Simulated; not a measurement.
# ScS: lattice vibrations

Aim: phonons by finite displacements on a 2×2×2 mesh of wavevectors, at three volumes, and the mode Grüneisen parameters. Runs: cell and atoms relaxed (PAW); reference run (PAW); volume scaled by 0.970 (PAW); volume scaled by 1.030 (PAW); mode Grüneisen parameters (PAW).

Program: an electronic-structure code. Level of theory: DFT PBEsol, frozen-core PAW, scalar-relativistic unless said. These are calculated values, not measurements.

**1. The starting structure**

It takes space group Fm-3m (No. 225, cubic). Conventional cell: a = 5.166 Å, b = 5.166 Å, c = 5.166 Å, α = 90.00°, β = 90.00°, γ = 90.00°. Sc (site symmetry m-3m) has 6 S at 2.58 Å in its first shell of neighbours. S (site symmetry m-3m) is surrounded by 6 Sc at 2.58 Å.

As a file:

```
CELL_PARAMETERS angstrom
0.00000 2.58300 2.58300
2.58300 0.00000 2.58300
2.58300 2.58300 0.00000
ATOMIC_POSITIONS crystal
Sc 0.50000 0.50000 0.50000
S 0.00000 0.00000 0.00000
```

Cartesian axes are those of the input's lattice vectors. The structure goes back to a database entry.

**2. Cell and atoms relaxed, PAW**

Contents of input.yaml:

```yaml
crystal:
  lattice:
    - [0.0, 2.583, 2.583]
    - [2.583, 0.0, 2.583]
    - [2.583, 2.583, 0.0]
  atoms:
    - { symbol: Sc, position: [0.5, 0.5, 0.5] }
    - { symbol: S, position: [0.0, 0.0, 0.0] }
kpoints:
  mp_grid: { grid: [14, 14, 14] }
scf:
  occupations: { method: fermi_dirac, width: 0.1 }
hamiltonian:
  xc: pbesol
  pseudopotentials: { kind: paw }
relax:
  f_tol: 0.002
  max_steps: 80
  cell: {}
output:
  forces: true
  stress: true
```

Command:

```sh
> dft run input.yaml --threads 1 --pin off --max-ram 3072MiB --backend cpu --events-out ev --progress --plain --runs-dir out
```

**3. Reference run, PAW**

Contents of input.yaml:

```yaml
crystal:
  lattice:
    - [0.0, 2.5742363588, 2.5742363588]
    - [2.5742363588, 0.0, 2.5742363588]
    - [2.5742363588, 2.5742363588, 0.0]
  atoms:
    - { symbol: Sc, position: [0.5, 0.5, 0.5] }
    - { symbol: S, position: [0.0, 0.0, 0.0] }
kpoints:
  mp_grid: { grid: [14, 14, 14] }
scf:
  occupations: { method: fermi_dirac, width: 0.1 }
hamiltonian:
  xc: pbesol
  pseudopotentials: { kind: paw }
phonons:
  qmesh: [2, 2, 2]
  qpath:
    path:
      - [0.0, 0.0, 0.0]
      - [0.5, 0.0, 0.5]
      - [0.625, 0.25, 0.625]
      - [0.375, 0.375, 0.75]
      - [0.0, 0.0, 0.0]
      - [0.5, 0.5, 0.5]
      - [0.5, 0.25, 0.75]
      - [0.5, 0.0, 0.5]
    npoints: 6
  temperatures: { t_min: 0, t_max: 1000, t_step: 100 }
```

**4. Volume scaled by 0.970, PAW**

Changes to input.yaml since step 3:

```diff
@@ -2,5 +2,5 @@
   lattice:
-    - [0.0, 2.5742363588, 2.5742363588]
-    - [2.5742363588, 0.0, 2.5742363588]
-    - [2.5742363588, 2.5742363588, 0.0]
+    - [0.0, 2.54823219344, 2.54823219344]
+    - [2.54823219344, 0.0, 2.54823219344]
+    - [2.54823219344, 2.54823219344, 0.0]
   atoms:
```

**5. Volume scaled by 1.030, PAW**

Changes to input.yaml since step 4:

```diff
@@ -2,5 +2,5 @@
   lattice:
-    - [0.0, 2.54823219344, 2.54823219344]
-    - [2.54823219344, 0.0, 2.54823219344]
-    - [2.54823219344, 2.54823219344, 0.0]
+    - [0.0, 2.59972550518, 2.59972550518]
+    - [2.59972550518, 0.0, 2.59972550518]
+    - [2.59972550518, 2.59972550518, 0.0]
   atoms:
```

(Steps that only read results are left out.)

Q: Predict the outcome of this session. Wanted: highest mode on the mesh, without the LO shift; optical modes at Γ.

**Answer**, as computed:

| quantity | value |
| --- | --- |
| highest mode on the mesh, without the LO shift (PAW) | 337 cm⁻¹ |
| optical modes at Γ | 323 (T1u) cm⁻¹ |
| mean Grüneisen parameter at 300 K (PAW) | 2.17 |

In words: No mode on the mesh is unstable; the highest lies at 337 cm⁻¹ by PAW. Weighted by heat capacity at 300 K the mean Grüneisen parameter of the sampled modes is 2.17, which points to expansion on heating. Each set of modes is computed in the harmonic approximation. Cautions: frozen-core PAW files fitted under PBE, their cores solved anew for the functional of the run; responses of metals move with mesh and smearing.

Wall time of the runs, where recorded: PBEsol relaxation (2 atoms), 9.5 s; PBEsol phonon run (3 runs), 4.1 to 4.5 min each. They ran on one thread of Arm Neoverse V2. This isn't a like-for-like benchmark. The hosts were shared, so the times are rough. The program was a development build.
